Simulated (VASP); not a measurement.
Write the native input for VASP 6.6.1 that does the following.

| Quantity | Value |
| --- | --- |
| Task | single point |
| Functional | PBE |
| Potentials or basis | VASP PAW PBE potentials, release 64 (Al, H) |
| Cutoff | 520 eV |
| k mesh | 2 × 2 × 2 |
| Occupations | fermi-dirac, width 0.15 eV |
| Spin | no spin polarisation |
| Dipole correction | no |
| Further INCAR settings | LREAL = Auto; ALGO = Fast; EDIFF = 1e-07; NBANDS = 70 |

The structure of Al32H (a cell with a defect) lies in POSCAR:

```
Al32H
1.0
    8.1000000000      0.0000000000      0.0000000000
    0.0000000000      8.1000000000      0.0000000000
    0.0000000000      0.0000000000      8.1000000000
Al H
32 1
Direct
    0.5043333333     -0.0044814815     -0.0132962963
    0.7379382716      0.2622222222     -0.0270617284
    0.7052222222     -0.0077530864      0.2314320988
    0.0216543210      0.0212469136     -0.0166419753
    0.2261975309      0.2854567901     -0.0019135802
    0.4769629630      0.4935925926     -0.0367037037
    0.7651728395      0.7052098765     -0.0325555556
    0.2300740741      0.0088395062      0.2553950617
    0.5213580247      0.2877037037      0.2646543210
    0.7579259259      0.4962222222      0.2563580247
    0.5222345679      0.0236296296      0.5116913580
    0.7551604938      0.2499012346      0.4957407407
    0.7586913580     -0.0107654321      0.7847530864
    0.0050617284      0.5020370370     -0.0155432099
    0.2688641975      0.7335555556     -0.0023703704
   -0.0050370370      0.2256172840      0.2631604938
    0.2493209877      0.5184074074      0.2537037037
    0.4663580247      0.7762469136      0.2241234568
   -0.0027283951      0.0052345679      0.5237901235
    0.2595802469      0.2550493827      0.4966172840
    0.5046419753      0.4941604938      0.5218518519
    0.7554320988      0.7683456790      0.5259506173
    0.2609135802     -0.0195185185      0.7558271605
    0.4891111111      0.2431358025      0.7596172840
    0.7500987654      0.4931975309      0.7410000000
   -0.0020617284      0.7710493827      0.2460123457
   -0.0095679012      0.4855925926      0.5098641975
    0.2512222222      0.7366296296      0.5143703704
    0.0219135802      0.2165185185      0.7408024691
    0.2355802469      0.4915925926      0.7208518519
    0.4950740741      0.7496172840      0.7571111111
    0.0225679012      0.7437530864      0.7921851852
    0.5203580247     -0.0305555556      0.7138641975
```

The cell was built by a generator and needn't be a form met in nature.

The input as run:

INCAR

```
PREC = Accurate
ENCUT = 520
EDIFF = 1E-7
ISMEAR = -1
SIGMA = 0.15
LREAL = Auto
LASPH = T
NELM = 100
ALGO = Fast
ISIF = 2
LWAVE = F
LCHARG = T
GGA = PE
LELF = T
LVHAR = T
NBANDS = 70
```

KPOINTS

```
Automatic mesh
0
Gamma
  2 2 2
```

Potentials or basis: VASP PAW PBE potentials, release 64 (Al, H).

The run is started by

```console
$ cat potpaw_PBE.64/Al/POTCAR potpaw_PBE.64/H/POTCAR > POTCAR
$ mpirun -np 1 vasp_std > vasp.out
```

Results of the run:

```yaml
Pressure: 4.2 GPa
Largest_force: 2.257 eV/Å
Band_gap_on_the_k_mesh: none (metal or under the smearing width)
```

Caveat: the k mesh is coarse (spacing up to 0.39 Å⁻¹), so the values aren't converged.

Wall time 5.9 min on 1 thread of Intel(R) Xeon(R) Platinum 8259CL CPU @ 2.50GHz (Skylake/Cascade Lake) (shared host), peak memory 0.56 GiB.
